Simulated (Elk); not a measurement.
**A metal with nuclear charge 5.00 (B)**

Elk 11.2.3 (with local patches), all-electron APW+lo, PBE, scalar-relativistic bands, R·Kmax = 7.5, lmax = 8, energies extrapolated to zero smearing, Fermi–Dirac smearing of 0.054 eV, spheres of 1.79 bohr, meshes bcc 23×23×23, fcc 23×23×23, hcp 21×21×12; all structures at 6.11 Å³/atom, hcp at c/a = 1.62. For eight real non-magnetic metals such differences agreed with a second LAPW code within 2 meV/atom on the same meshes, but the meshes themselves leave up to 10 meV/atom. N(EF) comes from the interpolated density of states. The volume was set, not relaxed.

```json
{"structure": "bcc", "E − E(bcc, no spin) (meV/atom)": "0.0", "N(EF), interpolated DOS (states/eV/atom)": "0.21"}
{"structure": "fcc", "E − E(bcc, no spin) (meV/atom)": "?", "N(EF), interpolated DOS (states/eV/atom)": "0.22"}
{"structure": "hcp", "E − E(bcc, no spin) (meV/atom)": "?", "N(EF), interpolated DOS (states/eV/atom)": "0.21"}
```

**Question.** What belongs in the row "hcp", column "E − E(bcc, no spin) (meV/atom)"?

**Answer.** -163.3.

**Question.** What belongs in the row "fcc", column "E − E(bcc, no spin) (meV/atom)"?

**Answer.** -353.2.

Time and hardware: 3 timed runs behind this took 21 to 54 s of wall time each, on one thread of Arm Neoverse N1. Launch command: `OMP_NUM_THREADS=1 elk`. The hosts were shared with other jobs, which can slow a run.
